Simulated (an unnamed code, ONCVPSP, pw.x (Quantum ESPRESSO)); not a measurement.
## From atom to crystal: ONCV potential for Pa (Z = 91)

Pa (Z = 91), optimised norm-conserving Vanderbilt (ONCV), made with ONCVPSP 4.0.1.1 (patched build) (PBE, scalar-relativistic). Core [Xe] 4f14 5d10, reference 5f2 6s2 6p6 6d1 7s1.5 7p0.5. Waves: 6s+7s: rc 2.85 bohr, ncon 5, nbas 9, qcut 3.6 1/bohr, 2 projectors; 6p+7p: rc 3.00 bohr, ncon 4, nbas 9, qcut 4.2 1/bohr, 2 projectors; 6d: rc 4.00 bohr, ncon 5, nbas 9, qcut 3.5 1/bohr, 2 projectors, debl 3.6 Ha; 5f: rc 2.05 bohr, ncon 4, nbas 8, qcut 9.3 1/bohr, 1 projector. Local part: polynomial inside 1.65 bohr (lpopt 5, dvloc0 0 Ha). Core correction: none.

Crystal test: fcc Pa in pw.x 7.5, no spin, 12³ k-points, Fermi–Dirac smearing 0.01 Ry, cutoffs 80/320 Ry. The reference is all-electron LAPW (unnamed code) with the same functional, mesh and smearing; V0 and B0 come from Birch–Murnaghan fits to the pressures at five volumes. Errors are pseudo minus all-electron; Δ is the rms difference of the E(V) curves that follow from these fits, minima aligned, over ±6 % about the mean V0. Mesh and smearing are coarse, so the numbers serve the comparison and aren't converged zero-temperature values; the lattice is a test structure that the element need not adopt.

| V (Å³/atom) | P all-electron (GPa) | P pseudo (GPa) |
| --- | --- | --- |
| 23.947 | 6.09 | 8.14 |
| 24.577 | 3.20 | 5.08 |
| 25.207 | 0.66 | 2.38 |
| 25.837 | -1.58 | -0.01 |
| 26.467 | -3.55 | -2.14 |

All-electron: a0 = 4.665 Å (V0 = 25.38 Å³/atom), B0 = 92.7 GPa.

Pseudopotential: mean pressure error (GPa): +1.72; a0 (Å): 4.693; a0 error (%): +0.58; B0 error (%): -0.4; Δ (meV/atom): 9.1. The largest radius (4.00 bohr) exceeds half the bond length (3.11 bohr), so the spheres overlap, which is one possible source of error among others. This is a poor potential for the solid. The generator flags a localised state at positive energy (s at 7 eV).

Question: At the middle volume, how do free energy and pressure move when the wave cutoff is lowered (ecutrho kept at four times it)?

Answer:

```
cutoff (Ry)  shift of F (meV/atom)  shift of P (GPa)
         36                +2329.5            -22.00
         48                 +486.4            -16.24
         64                  +14.8             -1.03
```

The run at the middle volume (72 k-points, 13 iterations) took about 75 s on one core of a shared host (Neoverse-N1, 64 threads, 124 GiB, load 58).
